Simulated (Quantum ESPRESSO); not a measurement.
# N on fcc sites of Co(0001), stepped through the coverage, part 2 of 10

Aim: how the results for N on fcc sites of Co(0001) change with the coverage.

Quantum ESPRESSO 7.5; plane-wave DFT, PBE, GBRV ultrasoft pseudopotentials.

So far. Step 2 (Relaxing cell and ions of the reference):  The last row is no step: it is a fresh SCF in the final cell with a new plane-wave basis, +2 meV from the row before. The relaxed cell has a = 2.491, c = 4.032 Å (conventional setting).

**3. Ground state of the reference**

A bulk run at that cell gives the reference energy and levels.

Input file ref.bulk.in:

```
&control
  prefix = 'ref.bulk'
  outdir = './out'
  pseudo_dir = './pseudo'
  calculation = 'scf'
  tprnfor = .true.
/
&system
  ibrav = 0
  nat = 2
  ntyp = 1
  ecutwfc = 40
  ecutrho = 200
  occupations = 'smearing'
  smearing = 'mv'
  degauss = 0.02
  nspin = 2
  starting_magnetization(1) = 0.28
/
&electrons
  conv_thr = 1e-09
  mixing_beta = 0.4
  electron_maxstep = 120
/
ATOMIC_SPECIES
  Co  58.9332  co_pbe_v1.2.uspp.F.UPF
CELL_PARAMETERS angstrom
  2.49074849200000 0.00000000000000 0.00000000000000
  -1.24537424600000 2.15705146900000 0.00000000000000
  0.00000000000000 0.00000000000000 4.03227086300000
ATOMIC_POSITIONS crystal
  Co  0.333333333300 0.666666666700 0.250000000000
  Co  0.666666666700 0.333333333300 0.750000000000
K_POINTS automatic
  19 19 10 0 0 0
```

Launch:

```sh
OMP_NUM_THREADS=1 mpirun -n 8 pw.x -nk 8 -in ref.bulk.in > ref.bulk.out
```

What it wrote:

```text
[banner, memory and clock lines left out]
Program PWSCF v.7.5 starts
[citation notice left out]

[...]
Message from routine setup:
[...]
bravais-lattice index     =            0
     lattice parameter (alat)  =       4.7068  a.u.
     unit-cell volume          =     146.1964 (a.u.)^3
     number of atoms/cell      =            2
     number of atomic types    =            1
     number of electrons       =        34.00
     number of Kohn-Sham states=           21
     kinetic-energy cutoff     =      40.0000  Ry
     charge density cutoff     =     200.0000  Ry
     scf convergence threshold =      1.0E-09
     mixing beta               =       0.4000
     number of iterations used =            8  plain     mixing
     Exchange-correlation= SLA  PW   PBE  PBE
                           (   1   4   3   4   0   0   0)

[...]
PseudoPot. # 1 for Co read from file:
     ./pseudo/co_pbe_v1.2.uspp.F.UPF
     Pseudo is Ultrasoft + core correction, Zval = 17.0
     Generated by new atomic code, or converted to UPF format
     Using radial grid of  863 points,  6 beta functions with:
                l(1) =   0
                l(2) =   0
                l(3) =   1
                l(4) =   1
                l(5) =   2
                l(6) =   2
     Q(r) pseudized with  8 coefficients,  rinner =    1.200   1.200   1.200
                                                       1.200   1.200

     atomic species   valence    mass     pseudopotential
     Co               17.00    58.93320     Co( 1.00)

     Starting magnetic structure
     atomic species   magnetization
     Co              0.280

     24 Sym. Ops., with inversion, found (12 have fractional translation)

[...]
number of k points=   240  Marzari-Vanderbilt smearing, width (Ry)=  0.0200

     Number of k-points >= 100: set verbosity='high' to print them.

     Dense  grid:     6983 G-vectors     FFT dimensions: (  24,  24,  36)

     Smooth grid:     5023 G-vectors     FFT dimensions: (  20,  20,  32)

     Check: negative core charge=   -0.000062
     Generating pointlists ...
     new r_m :   0.4101 (alat units)  1.9304 (a.u.) for type    1

     Initial potential from superposition of free atoms

     starting charge      32.0000, renormalised to      34.0000
     Starting wfcs are   26 randomized atomic wfcs

     per-process dynamical memory:    24.7 Mb

     Self-consistent Calculation

     iteration #  1     ecut=    40.00 Ry     beta= 0.40
     Davidson diagonalization with overlap
     ethr =  1.00E-02,  avg # of iterations =  2.4

     total energy              =    -592.81053817 Ry
     estimated scf accuracy    <      13.55978879 Ry

     total magnetization       =     4.18 Bohr mag/cell
     absolute magnetization    =     4.34 Bohr mag/cell

     iteration #  2     ecut=    40.00 Ry     beta= 0.40
[...]
total energy              =    -596.19582385 Ry
     estimated scf accuracy    <       4.08597844 Ry

     total magnetization       =     3.12 Bohr mag/cell
     absolute magnetization    =     3.47 Bohr mag/cell

     iteration #  3     ecut=    40.00 Ry     beta= 0.40
[...]
total energy              =    -596.95239783 Ry
     estimated scf accuracy    <       0.10233461 Ry

     total magnetization       =     3.94 Bohr mag/cell
     absolute magnetization    =     4.31 Bohr mag/cell

     iteration #  4     ecut=    40.00 Ry     beta= 0.40
[...]
total energy              =    -596.97450724 Ry
     estimated scf accuracy    <       0.02725116 Ry

     total magnetization       =     3.50 Bohr mag/cell
     absolute magnetization    =     3.94 Bohr mag/cell

     iteration #  5     ecut=    40.00 Ry     beta= 0.40
[...]
total energy              =    -596.97604019 Ry
     estimated scf accuracy    <       0.00875376 Ry

     total magnetization       =     3.41 Bohr mag/cell
     absolute magnetization    =     3.84 Bohr mag/cell

     iteration #  6     ecut=    40.00 Ry     beta= 0.40
[...]
total energy              =    -596.97754245 Ry
     estimated scf accuracy    <       0.00045072 Ry

     total magnetization       =     3.32 Bohr mag/cell
     absolute magnetization    =     3.72 Bohr mag/cell

[...]
iteration # 10     ecut=    40.00 Ry     beta= 0.40
[...]
total energy              =    -596.97768817 Ry
     estimated scf accuracy    <       0.00000010 Ry

     total magnetization       =     3.29 Bohr mag/cell
     absolute magnetization    =     3.66 Bohr mag/cell

     iteration # 11     ecut=    40.00 Ry     beta= 0.40
[...]
total energy              =    -596.97768821 Ry
     estimated scf accuracy    <       0.00000001 Ry

     total magnetization       =     3.29 Bohr mag/cell
     absolute magnetization    =     3.66 Bohr mag/cell

     iteration # 12     ecut=    40.00 Ry     beta= 0.40
[...]
total energy              =    -596.97768822 Ry
     estimated scf accuracy    <          5.5E-09 Ry

     total magnetization       =     3.29 Bohr mag/cell
     absolute magnetization    =     3.66 Bohr mag/cell

     iteration # 13     ecut=    40.00 Ry     beta= 0.40
[...]
Magnetic moment per site  (integrated on atomic sphere of radius R)
     atom   1 (R=0.410)  charge= 15.5879  magn=  1.7295
     atom   2 (R=0.410)  charge= 15.5879  magn=  1.7295

[...]
End of self-consistent calculation

     Number of k-points >= 100: set verbosity='high' to print the bands.

     the Fermi energy is    18.5222 ev

!    total energy              =    -596.97768822 Ry
     estimated scf accuracy    <          3.7E-10 Ry
     smearing contrib. (-TS)   =       0.00107245 Ry
     internal energy E=F+TS    =    -596.97876067 Ry

     The total energy is F=E-TS. E is the sum of the following terms:
     one-electron contribution =    -308.79640035 Ry
     hartree contribution      =     176.43422551 Ry
     xc contribution           =     -65.36948762 Ry
     ewald contribution        =    -399.24709822 Ry

     total magnetization       =     3.29 Bohr mag/cell
     absolute magnetization    =     3.66 Bohr mag/cell

     convergence has been achieved in  13 iterations

     Forces acting on atoms (cartesian axes, Ry/au):

     atom    1 type  1   force =    -0.00000000   -0.00000000    0.00000000
     atom    2 type  1   force =     0.00000000    0.00000000    0.00000000

     Total force =     0.000000     Total SCF correction =     0.000000

[...]
```

It took 19 s on 8 MPI ranks of Arm Neoverse N1, shared host; peak memory 0.48 GiB; 2.6 min of CPU time.

This step gave:

| Item | Value |
| --- | --- |
| free energy | -8122.2952 eV |
| site moments | 1.730, 1.730 μB |

**4. Relaxation with pw.x of the reference**

The free molecule gives the reference for adsorption energies.

System of this step: N₂ molecule in a box. The cell holds 2 atoms: 2 N. Its edges and angles: a = 11.000 Å, b = 11.500 Å, c = 13.000 Å, α = 90.0°, β = 90.0°, γ = 90.0°. Vacuum lies along a, b and c.

Input file ref.gas.in:

```
&control
  prefix = 'ref.gas'
  outdir = './out'
  pseudo_dir = './pseudo'
  nstep = 40
  forc_conv_thr = 0.001
  calculation = 'relax'
/
&system
  ibrav = 0
  nat = 2
  ntyp = 1
  ecutwfc = 40
  ecutrho = 200
  occupations = 'smearing'
  smearing = 'gaussian'
  degauss = 0.002
/
&electrons
  conv_thr = 1e-07
  mixing_beta = 0.4
  electron_maxstep = 120
/
&ions
/
ATOMIC_SPECIES
  N   14.0070  n_pbe_v1.2.uspp.F.UPF
CELL_PARAMETERS angstrom
  11.00000000000000 0.00000000000000 0.00000000000000
  0.00000000000000 11.50000000000000 0.00000000000000
  0.00000000000000 0.00000000000000 13.00000000000000
ATOMIC_POSITIONS crystal
  N   0.500000000000 0.500000000000 0.457307692308
  N   0.500000000000 0.500000000000 0.542692307692
K_POINTS automatic
  1 1 1 0 0 0
```

Launch:

```sh
OMP_NUM_THREADS=1 mpirun -n 8 pw.x -nk 1 -in ref.gas.in > ref.gas.out
```

What it wrote:

```text
[banner, memory and clock lines left out]
Program PWSCF v.7.5 starts

          URL

     Message from routine setup:
     using ibrav=0 with symmetry is DISCOURAGED, use correct ibrav instead

     bravais-lattice index     =            0
     lattice parameter (alat)  =      20.7870  a.u.
     unit-cell volume          =   11097.6361 (a.u.)^3
     number of atoms/cell      =            2
     number of atomic types    =            1
     number of electrons       =        10.00
     number of Kohn-Sham states=            9
     kinetic-energy cutoff     =      40.0000  Ry
     charge density cutoff     =     200.0000  Ry
     scf convergence threshold =      1.0E-07
     mixing beta               =       0.4000
     number of iterations used =            8  plain     mixing
     energy convergence thresh.=      1.0E-04
     force convergence thresh. =      1.0E-03
     Exchange-correlation= SLA  PW   PBE  PBE
                           (   1   4   3   4   0   0   0)
     nstep                     =           40

     celldm(1)=  20.786987  celldm(2)=   0.000000  celldm(3)=   0.000000
     celldm(4)=   0.000000  celldm(5)=   0.000000  celldm(6)=   0.000000

     crystal axes: (cart. coord. in units of alat)
               a(1) = (   1.000000   0.000000   0.000000 )
               a(2) = (   0.000000   1.045455   0.000000 )
               a(3) = (   0.000000   0.000000   1.181818 )

     reciprocal axes: (cart. coord. in units 2 pi/alat)
               b(1) = (  1.000000  0.000000  0.000000 )
               b(2) = (  0.000000  0.956522  0.000000 )
               b(3) = (  0.000000  0.000000  0.846154 )

     PseudoPot. # 1 for N  read from file:
     ./pseudo/n_pbe_v1.2.uspp.F.UPF
     Pseudo is Ultrasoft + core correction, Zval =  5.0
     Generated by new atomic code, or converted to UPF format
     Using radial grid of  729 points,  4 beta functions with:
                l(1) =   0
                l(2) =   0
                l(3) =   1
                l(4) =   1
     Q(r) pseudized with  8 coefficients,  rinner =    0.900   0.900   0.900

     atomic species   valence    mass     pseudopotential
     N                 5.00    14.00700     N ( 1.00)

      8 Sym. Ops., with inversion, found

   Cartesian axes

     site n.     atom                  positions (alat units)
         1        N      tau(   1) = (   0.5000000   0.5227273   0.5404545  )
         2        N      tau(   2) = (   0.5000000   0.5227273   0.6413636  )

     number of k points=     1  Gaussian smearing, width (Ry)=  0.0020
                       cart. coord. in units 2pi/alat
        k(    1) = (   0.0000000   0.0000000   0.0000000), wk =   2.0000000

     Dense  grid:   530123 G-vectors     FFT dimensions: (  96, 100, 120)

     Smooth grid:   379275 G-vectors     FFT dimensions: (  90,  90, 100)

     Initial potential from superposition of free atoms

     starting charge      10.0000, renormalised to      10.0000

     negative rho (up, down):  4.316E-04 0.000E+00
     Starting wfcs are    8 randomized atomic wfcs +    1 random wfcs

     per-process dynamical memory:    37.3 Mb

     Self-consistent Calculation

     iteration #  1     ecut=    40.00 Ry     beta= 0.40
     Davidson diagonalization with overlap
     ethr =  1.00E-02,  avg # of iterations =  8.0

     negative rho (up, down):  6.123E-04 0.000E+00

     total energy              =     -40.27886493 Ry
     estimated scf accuracy    <       0.14212663 Ry

     iteration #  2     ecut=    40.00 Ry     beta= 0.40
     Davidson diagonalization with overlap
     ethr =  1.42E-03,  avg # of iterations =  2.0

     negative rho (up, down):  1.487E-03 0.000E+00

     total energy              =     -40.27684285 Ry
     estimated scf accuracy    <       0.02384026 Ry

     iteration #  3     ecut=    40.00 Ry     beta= 0.40
     Davidson diagonalization with overlap
     ethr =  2.38E-04,  avg # of iterations =  4.0

     negative rho (up, down):  1.996E-03 0.000E+00

     total energy              =     -40.27918047 Ry
     estimated scf accuracy    <       0.00187250 Ry

     iteration #  4     ecut=    40.00 Ry     beta= 0.40
     Davidson diagonalization with overlap
     ethr =  1.87E-05,  avg # of iterations =  5.0

     negative rho (up, down):  2.142E-03 0.000E+00

     total energy              =     -40.27934436 Ry
     estimated scf accuracy    <       0.00017890 Ry

     iteration #  5     ecut=    40.00 Ry     beta= 0.40
     Davidson diagonalization with overlap
     ethr =  1.79E-06,  avg # of iterations =  7.0

     negative rho (up, down):  2.265E-03 0.000E+00

     total energy              =     -40.27937032 Ry
     estimated scf accuracy    <       0.00000324 Ry

     iteration #  6     ecut=    40.00 Ry     beta= 0.40
     Davidson diagonalization with overlap
     ethr =  3.24E-08,  avg # of iterations =  2.0

     negative rho (up, down):  2.338E-03 0.000E+00

     total energy              =     -40.27937150 Ry
     estimated scf accuracy    <       0.00000146 Ry

     iteration #  7     ecut=    40.00 Ry     beta= 0.40
     Davidson diagonalization with overlap
     ethr =  1.46E-08,  avg # of iterations =  1.0

     negative rho (up, down):  2.387E-03 0.000E+00

     total energy              =     -40.27937139 Ry
     estimated scf accuracy    <       0.00000042 Ry

     iteration #  8     ecut=    40.00 Ry     beta= 0.40
     Davidson diagonalization with overlap
     ethr =  4.24E-09,  avg # of iterations =  2.0

     negative rho (up, down):  2.466E-03 0.000E+00

     End of self-consistent calculation

          k = 0.0000 0.0000 0.0000 ( 47391 PWs)   bands (ev):

   -28.0986 -13.4244 -11.4626 -11.4626 -10.1024  -2.0030  -2.0029  -0.3109
     0.5602

     the Fermi energy is    -6.4684 ev

!    total energy              =     -40.27937170 Ry
     estimated scf accuracy    <          5.6E-09 Ry
     smearing contrib. (-TS)   =      -0.00000000 Ry
     internal energy E=F+TS    =     -40.27937170 Ry

     The total energy is F=E-TS. E is the sum of the following terms:
     one-electron contribution =     -84.14409227 Ry
     hartree contribution      =      43.00875091 Ry
     xc contribution           =     -10.38297718 Ry
     ewald contribution        =      11.23894685 Ry

     convergence has been achieved in   8 iterations

     negative rho (up, down):  2.466E-03 0.000E+00

     Forces acting on atoms (cartesian axes, Ry/au):

     atom    1 type  1   force =     0.00000000    0.00000000    0.01037445
     atom    2 type  1   force =     0.00000000    0.00000000   -0.01037445

     Total force =     0.014672     Total SCF correction =     0.000257

     BFGS Geometry Optimization
     Energy error            =      2.2E-04 Ry
     Gradient error          =      1.0E-02 Ry/Bohr

     number of scf cycles    =   1
     number of bfgs steps    =   0

     energy             new  =     -40.2793716987 Ry

     new trust radius        =       0.0103744461 bohr
     new conv_thr            =       0.0000001000 Ry

ATOMIC_POSITIONS (crystal)
N                0.5000000000        0.5000000000        0.4577299939
N                0.5000000000        0.5000000000        0.5422700061

     XML data file
     NEW-OLD atomic charge density approx. for the potential

     negative rho (up, down):  2.462E-03 0.000E+00

     per-process dynamical memory:    43.1 Mb

     Self-consistent Calculation

     iteration #  1     ecut=    40.00 Ry     beta= 0.40
     Davidson diagonalization with overlap
     ethr =  1.00E-06,  avg # of iterations =  4.0

     negative rho (up, down):  2.477E-03 0.000E+00

     total energy              =     -40.27891953 Ry
     estimated scf accuracy    <       0.00024686 Ry

     iteration #  2     ecut=    40.00 Ry     beta= 0.40
     Davidson diagonalization with overlap
     ethr =  2.47E-06,  avg # of iterations =  2.0

     negative rho (up, down):  2.484E-03 0.000E+00

     total energy              =     -40.27893262 Ry
     estimated scf accuracy    <       0.00002507 Ry

     iteration #  3     ecut=    40.00 Ry     beta= 0.40
     Davidson diagonalization with overlap
     ethr =  2.51E-07,  avg # of iterations =  2.0

     negative rho (up, down):  2.487E-03 0.000E+00

     total energy              =     -40.27893661 Ry
     estimated scf accuracy    <       0.00000184 Ry

     iteration #  4     ecut=    40.00 Ry     beta= 0.40
     Davidson diagonalization with overlap
     ethr =  1.84E-08,  avg # of iterations =  1.0

     negative rho (up, down):  2.495E-03 0.000E+00

     End of self-consistent calculation

          k = 0.0000 0.0000 0.0000 ( 47391 PWs)   bands (ev):

   -28.2660 -13.3470 -11.5510 -11.5510 -10.1102  -1.8750  -1.8750  -0.3133
     0.5586

     the Fermi energy is    -6.5115 ev

!    total energy              =     -40.27893666 Ry
     estimated scf accuracy    <       0.00000005 Ry
     smearing contrib. (-TS)   =      -0.00000000 Ry
     internal energy E=F+TS    =     -40.27893666 Ry

     The total energy is F=E-TS. E is the sum of the following terms:
     one-electron contribution =     -84.55933888 Ry
     hartree contribution      =      43.21250397 Ry
     xc contribution           =     -10.40870511 Ry
     ewald contribution        =      11.47660337 Ry

     convergence has been achieved in   4 iterations

     negative rho (up, down):  2.495E-03 0.000E+00

     Forces acting on atoms (cartesian axes, Ry/au):

     atom    1 type  1   force =     0.00000000    0.00000000   -0.05313992
     atom    2 type  1   force =     0.00000000    0.00000000    0.05313992

     Total force =     0.075151     Total SCF correction =     0.000023
     Energy error            =      4.4E-04 Ry
     Gradient error          =      5.3E-02 Ry/Bohr

     number of scf cycles    =   2
     number of bfgs steps    =   1

     energy             old  =     -40.2793716987 Ry
     energy             new  =     -40.2789366568 Ry

     CASE: energy            _new > energy            _old

     new trust radius        =       0.0017170419 bohr
     new conv_thr            =       0.0000001000 Ry

ATOMIC_POSITIONS (crystal)
N                0.5000000000        0.5000000000        0.4573775861
N                0.5000000000        0.5000000000        0.5426224139

     XML data file
     NEW-OLD atomic charge density approx. for the potential

     negative rho (up, down):  2.502E-03 0.000E+00

     per-process dynamical memory:    43.1 Mb

     Self-consistent Calculation

     iteration #  1     ecut=    40.00 Ry     beta= 0.40
     Davidson diagonalization with overlap
     ethr =  1.00E-06,  avg # of iterations =  4.0

     negative rho (up, down):  2.484E-03 0.000E+00

     total energy              =     -40.27937814 Ry
     estimated scf accuracy    <       0.00017377 Ry

     iteration #  2     ecut=    40.00 Ry     beta= 0.40
     Davidson diagonalization with overlap
     ethr =  1.74E-06,  avg # of iterations =  2.0

     negative rho (up, down):  2.478E-03 0.000E+00

     total energy              =     -40.27938729 Ry
     estimated scf accuracy    <       0.00001773 Ry

     iteration #  3     ecut=    40.00 Ry     beta= 0.40
     Davidson diagonalization with overlap
     ethr =  1.77E-07,  avg # of iterations =  2.0

     negative rho (up, down):  2.477E-03 0.000E+00

     total energy              =     -40.27939002 Ry
     estimated scf accuracy    <       0.00000132 Ry

     iteration #  4     ecut=    40.00 Ry     beta= 0.40
     Davidson diagonalization with overlap
     ethr =  1.32E-08,  avg # of iterations =  1.0

     negative rho (up, down):  2.471E-03 0.000E+00

     End of self-consistent calculation

          k = 0.0000 0.0000 0.0000 ( 47391 PWs)   bands (ev):

   -28.1257 -13.4116 -11.4770 -11.4770 -10.1034  -1.9820  -1.9819  -0.3141
     0.5572

     the Fermi energy is    -6.4775 ev

!    total energy              =     -40.27939004 Ry
     estimated scf accuracy    <       0.00000004 Ry
     smearing contrib. (-TS)   =      -0.00000000 Ry
     internal energy E=F+TS    =     -40.27939004 Ry

     The total energy is F=E-TS. E is the sum of the following terms:
     one-electron contribution =     -84.21219689 Ry
     hartree contribution      =      43.04200202 Ry
     xc contribution           =     -10.38714956 Ry
     ewald contribution        =      11.27795438 Ry

     convergence has been achieved in   4 iterations

     negative rho (up, down):  2.471E-03 0.000E+00

     Forces acting on atoms (cartesian axes, Ry/au):

     atom    1 type  1   force =     0.00000000    0.00000000    0.00016706
     atom    2 type  1   force =     0.00000000    0.00000000   -0.00016706

     Total force =     0.000236     Total SCF correction =     0.000022
     Energy error            =      1.8E-05 Ry
     Gradient error          =      1.7E-04 Ry/Bohr

     bfgs converged in   3 scf cycles and   1 bfgs steps
     (criteria: energy <  1.0E-04 Ry, force <  1.0E-03 Ry/Bohr)

     End of BFGS Geometry Optimization

     Final energy             =     -40.2793900441 Ry

     File ./out/ref.gas.bfgs deleted, as requested
Begin final coordinates

ATOMIC_POSITIONS (crystal)
N                0.5000000000        0.5000000000        0.4573775861
N                0.5000000000        0.5000000000        0.5426224139
End final coordinates

     XML data file, charge density, pseudopotentials, collected wavefunctions

                                        0.00s GPU  (      66 calls)
```

The job ended after 11 s (8 MPI ranks; peak memory 0.78 GiB).

No atom moved by 0.005 Å in the relaxation.

This step gave:

| Property | Result |
| --- | --- |
| free energy | -548.0290 eV |
| Fermi energy | -6.478 eV |

(Continued in part 3 of 10.)

[Logs are printed without paths, hosts, clocks, repeated set-up lines and the standing remarks that a program may print on its own settings, such as how far it seeks lower states.]

[Hosts, paths, dates, database ids (printed as entryN), source tags and the programs' standing remarks are cut or masked in the printed files.]

[Maps of the electrostatic potential energy from the unnamed code leave out the sawtooth potential of an applied field or a dipole correction, so their vacuum need not be flat; planar profiles and work functions include it.]
